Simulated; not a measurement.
The calculation used DFT PBE, scalar-relativistic, plane waves, PAW. Settings: cutoff 420 eV, Γ-centred meshes spaced at most about 0.3 Å⁻¹, and about 0.25 Å⁻¹ or finer for metals (2π included), Gaussian smearing. No spin polarisation.

These are static total energies at zero pressure.

Two relaxed structures of Cd₄Te₃O:

A.

```yaml
crystal:
  lattice:
    - [4.46775, 0.00000, 0.00000]
    - [0.00000, 4.46775, 0.00000]
    - [0.00000, 0.00000, 11.96112]
  atoms:
    - { symbol: Cd, position: [0.00000, 0.50000, 0.06161] }
    - { symbol: Cd, position: [0.50000, 0.00000, 0.93839] }
    - { symbol: Cd, position: [0.00000, 0.50000, 0.64624] }
    - { symbol: Cd, position: [0.50000, 0.00000, 0.35376] }
    - { symbol: Te, position: [0.00000, 0.00000, 0.50000] }
    - { symbol: Te, position: [0.50000, 0.50000, 0.20861] }
    - { symbol: Te, position: [0.50000, 0.50000, 0.79139] }
    - { symbol: O, position: [0.00000, 0.00000, 0.00000] }
```

B.

```yaml
crystal:
  lattice:
    - [6.23400, 0.00000, 0.00000]
    - [0.00000, 6.23400, 0.00000]
    - [0.00000, 0.00000, 6.23400]
  atoms:
    - { symbol: Cd, position: [0.78672, 0.78672, 0.21328] }
    - { symbol: Cd, position: [0.78672, 0.21328, 0.78672] }
    - { symbol: Cd, position: [0.21328, 0.78672, 0.78672] }
    - { symbol: Cd, position: [0.21328, 0.21328, 0.21328] }
    - { symbol: Te, position: [0.50000, 0.00000, 0.50000] }
    - { symbol: Te, position: [0.00000, 0.50000, 0.50000] }
    - { symbol: Te, position: [0.50000, 0.50000, 0.00000] }
    - { symbol: O, position: [0.00000, 0.00000, 0.00000] }
```

Question: Which form is favoured at zero pressure, and by what margin per atom?

Answer: A is lower, by 7 meV/atom. A has space group P-4m2 (No. 115), 29.8 Å³/atom and a gap of 0.14 eV on its mesh; B has space group P-43m (No. 215), 30.3 Å³/atom and no gap. In A, around Cd on its first site lie 2 O at 2.35 Å and 2 Te at 2.84 Å; Te on a site of symmetry -4m2 has 4 Cd at 2.84 Å; O is surrounded by 4 Cd at 2.35 Å; 2 more sites not described. In B, around Cd lie 1 O at 2.30 Å and 3 Te at 2.86 Å; around Te lie 4 Cd at 2.86 Å; around O lie 4 Cd at 2.30 Å. Both come from invented guesses. The lowest form computed isn't among them: it has space group I-42m (No. 121), 30.0 Å³/atom and lies 39 meV/atom below the best shown.

For metals, differences of a few meV/atom aren't resolved. Spin–orbit coupling, which can matter for Te, is left out. Kohn–Sham gaps at this level usually fall short of measured ones. The missing spin–orbit coupling can work the other way here. The zero gap of P-43m may come from the functional, which often closes small gaps. Cells relaxed within their symmetry can be saddle points. Some candidate types were left out of the draw beforehand, so a known form may be missing.
